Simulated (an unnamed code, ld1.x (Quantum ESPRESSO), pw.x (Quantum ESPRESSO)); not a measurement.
**From atom to crystal: PAW potential for tantalum**

Ta (Z = 73), PAW, made with ld1.x (Quantum ESPRESSO) 7.5 (PBE, scalar-relativistic). Core [Xe] 4f14, reference 5d3 6s1 6p0 (charge +1). Waves: 6s (bound): rcut 1.95, rcutus 2.50 bohr; 6s channel at 0.05 Ry: rcut 1.95, rcutus 2.50 bohr; 6p (bound, empty): rcut 2.30, rcutus 2.70 bohr; 6p channel at 2.55 Ry: rcut 2.30, rcutus 2.70 bohr; 5d (bound): rcut 2.00, rcutus 2.45 bohr; 5d channel at -0.3 Ry: rcut 2.00, rcutus 2.45 bohr. Local part: all-electron potential smoothed inside 2.40 bohr (lloc = -2). Core correction: Bessel-smoothed model core inside 1.75 bohr. Augmentation charge: GAUSS, radius 2.10 bohr.

Atomic tests: cutoffs needed: 18 Ry and 25 Ry (the cutoffs (Ry, on a coarse ladder) from which the occupation-weighted sum of valence levels, in a spherical-Bessel basis at the reference potential, stays within 10 and 1 mRy of its value at 400 Ry); ghost test: no extra level below or beside the all-electron valence levels (s, p, d, f tested) (spherical-Bessel basis up to 400 Ry, 20 bohr box); configuration tests: test run stopped at test 1 of 7 (negative rho).

Crystal test: diamond Ta in pw.x 7.5, no spin, 8³ k-points, Fermi–Dirac smearing 0.01 Ry, cutoffs 40/320 Ry. The reference is all-electron LAPW (unnamed code) with the same functional, mesh and smearing; V0 and B0 come from Birch–Murnaghan fits to the pressures at five volumes. Errors are pseudo minus all-electron; Δ is the rms difference of the E(V) curves that follow from these fits, minima aligned, over ±6 % about the mean V0. Mesh and smearing are coarse, so the numbers serve the comparison and aren't converged zero-temperature values; the lattice is a test structure that the element need not adopt.

```
V (Å³/atom)  P all-electron (GPa)  P pseudo (GPa)
     27.063                  3.83            3.13
     27.775                  1.81            1.26
     28.487                 -0.00           -0.44
     29.199                 -1.63           -1.98
     29.911                 -3.08           -3.35
```

All-electron: a0 = 6.108 Å (V0 = 28.49 Å³/atom), B0 = 68.6 GPa.

Pseudopotential: mean pressure error (GPa): -0.46; a0 (Å): 6.094; a0 error (%): -0.22; B0 error (%): -4.2; Δ (meV/atom): 2.9. The largest radius (2.70 bohr) exceeds half the bond length (2.50 bohr), so the spheres overlap, which is one possible source of error among others. Atomic configuration tests: test run stopped at test 1 of 7 (negative rho). The logarithmic derivative shows an extra or strongly shifted pseudo pole above the reference energy (s near 0.95 Ry).

Task: At the middle volume, how do free energy and pressure move when the wave cutoff is lowered (ecutrho held at 320 Ry)?

Result:

```json
{"cutoff (Ry)": "18", "shift of F (meV/atom)": "+23.9", "shift of P (GPa)": "-0.17"}
{"cutoff (Ry)": "24", "shift of F (meV/atom)": "+13.6", "shift of P (GPa)": "-0.21"}
{"cutoff (Ry)": "32", "shift of F (meV/atom)": "+0.8", "shift of P (GPa)": "+0.01"}
```

Input at the middle volume:

```
&control
  calculation='scf', prefix='x', pseudo_dir='./', outdir='./tmp', tstress=.true., disk_io='low'
/
&system
  ibrav=0, nat=2, ntyp=1, ecutwfc=40, ecutrho=320, nbnd=12,
  occupations='smearing', smearing='fd', degauss=0.01
/
&electrons
  conv_thr=1e-09, mixing_beta=0.4, electron_maxstep=70
/
ATOMIC_SPECIES
Ta 1.0 Ta.UPF
CELL_PARAMETERS angstrom
  0.00000000 3.05409287 3.05409287
  3.05409287 0.00000000 3.05409287
  3.05409287 3.05409287 0.00000000
ATOMIC_POSITIONS crystal
Ta 0.0000 0.0000 0.0000
Ta 0.2500 0.2500 0.2500
K_POINTS automatic
8 8 8 0 0 0
```

```bash
pw.x < Ta.scf.in > Ta.scf.out
```

Lines of the output:

```
Message from routine setup:
     using ibrav=0 with symmetry is DISCOURAGED, use correct ibrav instead
     lattice parameter (alat)  =       8.1620  a.u.
     unit-cell volume          =     384.4796 (a.u.)^3
     number of electrons       =        10.00
     number of Kohn-Sham states=           12
     kinetic-energy cutoff     =      40.0000  Ry
     charge density cutoff     =     320.0000  Ry
     scf convergence threshold =      1.0E-09
     Exchange-correlation= SLA  PW   PBX  PBC
     number of k points=    29  Fermi-Dirac smearing, width (Ry)=  0.0100
     iteration #  1     ecut=    40.00 Ry     beta= 0.40
     total energy              =   -1271.89528769 Ry
     estimated scf accuracy    <       0.41135383 Ry
     iteration #  2     ecut=    40.00 Ry     beta= 0.40
     total energy              =   -1271.89249635 Ry
     estimated scf accuracy    <       0.05522637 Ry
     iteration #  3     ecut=    40.00 Ry     beta= 0.40
     total energy              =   -1271.90617506 Ry
     estimated scf accuracy    <       0.00764476 Ry
     iteration #  4     ecut=    40.00 Ry     beta= 0.40
     total energy              =   -1271.90582180 Ry
     estimated scf accuracy    <       0.01195264 Ry
     iteration #  5     ecut=    40.00 Ry     beta= 0.40
     total energy              =   -1271.90737510 Ry
     estimated scf accuracy    <       0.00044225 Ry
     iteration #  6     ecut=    40.00 Ry     beta= 0.40
     total energy              =   -1271.90703523 Ry
     estimated scf accuracy    <       0.00075710 Ry
     iteration #  7     ecut=    40.00 Ry     beta= 0.40
     total energy              =   -1271.90724181 Ry
     estimated scf accuracy    <       0.00002357 Ry
     iteration #  8     ecut=    40.00 Ry     beta= 0.40
     total energy              =   -1271.90724965 Ry
     estimated scf accuracy    <       0.00000892 Ry
     iteration #  9     ecut=    40.00 Ry     beta= 0.40
     total energy              =   -1271.90724458 Ry
     estimated scf accuracy    <       0.00001788 Ry
     iteration # 10     ecut=    40.00 Ry     beta= 0.40
     total energy              =   -1271.90724502 Ry
     estimated scf accuracy    <       0.00000297 Ry
     iteration # 11     ecut=    40.00 Ry     beta= 0.40
     total energy              =   -1271.90724515 Ry
     estimated scf accuracy    <       0.00000079 Ry
     iteration # 12     ecut=    40.00 Ry     beta= 0.40
     total energy              =   -1271.90724521 Ry
     estimated scf accuracy    <       0.00000045 Ry
     iteration # 13     ecut=    40.00 Ry     beta= 0.40
     total energy              =   -1271.90724516 Ry
     estimated scf accuracy    <       0.00000042 Ry
     iteration # 14     ecut=    40.00 Ry     beta= 0.40
     total energy              =   -1271.90724507 Ry
     estimated scf accuracy    <       0.00000020 Ry
     iteration # 15     ecut=    40.00 Ry     beta= 0.40
     the Fermi energy is     6.0841 ev
!    total energy              =   -1271.90724512 Ry
     estimated scf accuracy    <          2.7E-10 Ry
     smearing contrib. (-TS)   =      -0.01779544 Ry
     The total energy is F=E-TS. E is the sum of the following terms:
     one-electron contribution =      11.28099482 Ry
     hartree contribution      =       1.57945632 Ry
     xc contribution           =     -49.88233085 Ry
     ewald contribution        =     -23.33402164 Ry
     one-center paw contrib.   =   -1211.53354833 Ry
     convergence has been achieved in  15 iterations
          total   stress  (Ry/bohr**3)                   (kbar)     P=       -4.37
```

The run at the middle volume (29 k-points, 15 iterations) took about 32 s on one core of a shared host (Neoverse-V1, 32 threads, 247 GiB, load 13).
